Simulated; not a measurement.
## Band structure of CdO

```
CELL_PARAMETERS angstrom
2.93253 0.00000 0.00000
0.00000 2.93253 0.00000
0.00000 0.00000 2.93253
ATOMIC_POSITIONS crystal
Cd 0.00000 0.00000 0.00000
O 0.50000 0.50000 0.50000
```

Atoms are numbered in the order listed.

The conventional cell has a = 2.933 Å, b = 2.933 Å, c = 2.933 Å, α = 90.00°, β = 90.00°, γ = 90.00°. Cd (atom 1) is surrounded by 8 O at 2.54 Å. O (atom 2) is surrounded by 8 Cd at 2.54 Å.

The cell was built from the CsCl type and relaxed in the same program, and has space group Pm-3m; it needn't be a known or the stable phase.

Computed with DFT, PBE, all-electron LAPW, Dirac equation with spin-orbit coupling.

Numerical set-up: a Γ-centred 13×13×13 k mesh, Fermi–Dirac smearing of 0.03 eV, basis error target 0.25 meV/atom, no spin polarisation.

Points in fractions of the reciprocal vectors of this cell: Γ (0, 0, 0), X (0, 0.5, 0), M (0.5, 0.5, 0), R (0.5, 0.5, 0.5). The path joins them by straight lines in the order Γ–X–M–Γ–R–X–R–M; legs that retrace an earlier one aren't tabulated. Energies are in eV from the Fermi level.

Metal or insulator at this level of theory?

No gap opens: metallic or semimetallic.

Tabulate bands 33 to 39, counted from the lowest band of the run, along the path.


```
k (1/Å)  point  band 33  band 34  band 35  band 36  band 37  band 38  band 39
   0.00      Γ    -1.11    -1.11    -1.04    -1.04    -1.04    -1.04    14.07
   0.21           -0.99    -0.99    -0.93    -0.93    -0.12    -0.12    12.77
   0.43           -0.72    -0.72    -0.67    -0.67     0.99     0.99    10.76
   0.64           -0.40    -0.40    -0.35    -0.35     2.09     2.09     8.65
   0.86           -0.15    -0.15    -0.10    -0.10     3.25     3.25     6.69
   1.07      X    -0.05    -0.05     0.00     0.00     4.20     4.20     5.43
   1.29           -0.55    -0.55    -0.06    -0.06     4.74     4.74     5.26
   1.50           -1.61    -1.61    -0.14    -0.14     4.79     4.79     5.89
   1.71           -2.66    -2.66    -0.24    -0.24     4.11     4.11     7.14
   1.93           -3.44    -3.44    -0.33    -0.33     3.46     3.46     8.19
   2.14      M    -3.70    -3.70    -0.36    -0.36     3.17     3.17     8.51
   2.45           -3.35    -3.35    -0.31    -0.31     3.66     3.66     8.27
   2.75           -2.57    -2.57    -0.28    -0.28     3.81     3.81     8.75
   3.05           -1.81    -1.81    -0.49    -0.49     2.45     2.45    10.82
   3.35           -1.26    -1.26    -0.87    -0.87     0.56     0.56    12.58
   3.66      Γ    -1.11    -1.11    -1.04    -1.04    -1.04    -1.04    14.07
   4.03           -1.17    -1.17    -1.13    -1.13     1.08     1.08    12.51
   4.40           -1.33    -1.33    -1.32    -1.32     3.18     3.18    10.69
   4.77           -1.38    -1.38    -1.33    -1.33     4.03     4.03     8.47
   5.14           -1.14    -1.14    -1.09    -1.09     4.63     4.63     6.34
   5.51      R    -0.93    -0.93    -0.86    -0.86     5.17     5.17     5.83
   5.82           -1.41    -1.41    -0.85    -0.85     4.79     4.79     6.05
   6.12           -2.17    -2.17    -0.69    -0.69     4.37     4.37     6.99
   6.42           -2.02    -2.02    -0.43    -0.43     4.60     4.60     6.59
   6.73           -0.88    -0.88    -0.15    -0.15     5.13     5.13     5.16
   7.03      X    -0.05    -0.05     0.00     0.00     4.20     4.20     5.43
   8.54      R    -0.93    -0.93    -0.86    -0.86     5.17     5.17     5.83
   8.76           -1.18    -1.18    -0.87    -0.87     4.96     4.96     5.82
   8.97           -1.88    -1.88    -0.75    -0.75     4.19     4.19     6.60
   9.19           -2.71    -2.71    -0.59    -0.59     3.61     3.61     7.54
   9.40           -3.40    -3.40    -0.43    -0.43     3.28     3.28     8.25
   9.61      M    -3.70    -3.70    -0.36    -0.36     3.17     3.17     8.51
```

Timing: the run behind this (2 atoms in its input) took 3.1 min on one thread of Arm Neoverse V1, with a peak memory of 0.71 GiB. The command was `dft run input.yaml --threads 1 --pin off --max-ram 2048MiB --backend cpu --events-out ev --progress --plain --runs-dir out`. The host was shared, so the time is rough. The program was a development build.
